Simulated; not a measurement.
All numbers below come from an electronic-structure code, DFT PBE, scalar-relativistic, plane waves, PAW. All cells share a 420 eV cutoff and Γ-centred k meshes spaced at most about 0.3 Å⁻¹ (2π included). No spin polarisation in the final relaxations.

These are static total energies at zero pressure.

Compare these two cells of BeH2, each relaxed at this level.

1.

```xyz
18
Lattice="5.9958 0.0000 0.0000 -2.9979 5.1925 0.0000 0.0000 0.0000 5.4376" Properties=species:S:1:pos:R:3 pbc="T T T"
Be    0.2431    2.4588    4.9664
Be    0.7470    4.1737    1.3413
Be   -0.9901    3.7525    3.1538
Be    2.7547    2.7337    2.2476
Be    2.2509    1.0188    4.0601
Be    3.9880    1.4399    0.4350
H     0.8500    3.6636    0.0148
H    -0.2501    2.6246    3.6399
H     1.2883    1.4815    4.9925
H    -0.6389    1.8564    0.4611
H    -0.5999    4.0968    1.8274
H     1.7096    3.7110    2.2737
H     4.0686    0.3750    1.3674
H     3.6367    3.3360    3.1799
H    -1.0707    4.8175    4.0862
H     2.1479    1.5289    2.7336
H     3.2480    2.5679    0.9211
H     3.5978    1.0957    4.5462
```

2.

```xyz
18
Lattice="6.3571 0.0000 0.0000 -3.1786 5.5054 0.0000 0.0000 0.0000 6.1209" Properties=species:S:1:pos:R:3 pbc="T T T"
Be    0.0000    2.5519    1.5302
Be    0.9685    4.2295    3.5705
Be   -0.9685    4.2295    5.6109
Be    3.1786    2.9535    4.5907
Be    2.2100    1.2760    0.5101
Be    4.1471    1.2760    2.5504
H     0.5739    3.3389    2.5504
H    -0.5739    3.3389    0.5101
H     0.9451    1.6370    1.0202
H    -0.9451    1.6370    2.0403
H     0.0000    4.3330    4.5907
H     2.2335    3.8685    4.0806
H     4.4669    0.0000    3.0605
H    -2.2335    3.8685    5.1008
H     1.8902    0.0000    0.0000
H     2.6047    2.1665    5.6109
H     3.7525    2.1665    3.5705
H     3.1786    1.1725    1.5302
```

Problem. Which form is favoured at zero pressure, and by what margin per atom?

Solution. Cell 1 is lower, by 31 meV/atom. Cell 1 has space group P6_1 (No. 169), 9.4 Å³/atom and a gap of 5.69 eV on its mesh; cell 2 has space group P6_122 (No. 178), 11.9 Å³/atom and a gap of 6.35 eV. The denser one is the lower, and pressure would at first widen the difference. In cell 1, around Be lie 4 H at 1.42–1.43 Å; H on its first site has 2 Be at 1.42–1.43 Å; around H on its second site lie 2 Be at 1.42–1.43 Å. In cell 2, Be is surrounded by 4 H at 1.41 Å; around H on its first site lie 2 Be at 1.41 Å; H on its second site is surrounded by 2 Be at 1.41 Å. Both come from invented guesses. A third cell relaxed alike, in I-43m, lies 9 meV/atom below the lower of the two. The part of the Crystallography Open Database at hand lists BeH2 in space group No. 72, which no cell shown has.

Kohn–Sham gaps at this level usually fall short of measured ones. With hydrogen, zero-point motion can shift such differences by 10 meV/atom or more. Cells relaxed within their symmetry can be saddle points. The P6_1 cell of BeH2 came from shaking the P6_122 one.

Timing: 3 of the runs behind this (PBE cell relaxation; inputs of 18 atoms) took 17 to 43 s of wall time each, on one thread of Arm Neoverse V1. Launch command: `dft run input.yaml --threads 1 --pin off --max-ram 2560MiB --backend cpu --events-out ev --progress --plain --runs-dir out`. The hosts were shared, so the times are rough. The program was a development build.
